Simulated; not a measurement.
MgS, MgSe, MgTe: one prototype (4H polytype), with S, Se, Te on the same site. Each was relaxed with r2SCAN in a PAW code, and the gaps are read on those cells (d direct, i indirect). All cells are spin-unpolarised, without nuclear motion, and some may be hypothetical.

| compound | a (Å) | c (Å) | gap, PBE (eV) | gap, r2SCAN (eV) | gap, HSE06 (eV) | mean ε∞, r2SCAN |
| --- | --- | --- | --- | --- | --- | --- |
| MgS | 4.015 | 13.002 | 3.47 d (Γ) | 4.14 d (Γ) | 4.53 d (Γ) | 3.8 |
| MgSe | 4.214 | 13.683 | 2.65 d (Γ) | 3.34 d (Γ) | 3.63 d (Γ) | 4.2 |
| MgTe | 4.575 | 14.920 | 2.44 d (Γ) | 3.13 d (Γ) | 3.29 d (Γ) | 5.0 |

From MgS to MgSe, a changes by +0.199 Å and the HSE06 gap by -0.90 eV. From MgSe to MgTe, a changes by +0.361 Å and the HSE06 gap by -0.34 eV.

Spin-orbit coupling is left out, which matters wherever the heavy atoms make up the band edges.

The meshes of the hybrids are coarse, so their gaps aren't converged to the digits shown.

For a response run the program warns that the ground state's bands aren't all converged, so ε∞ carries an extra error.

Timing: 18 timed runs behind this (inputs of 8 atoms) took 17 to 93 s of wall time each (median 32 s), on 2 threads of AMD EPYC 7R13 (Zen 3), plus one NVIDIA H100 GPU for 6 of the runs. The hosts were shared with other jobs. The program was a development build.
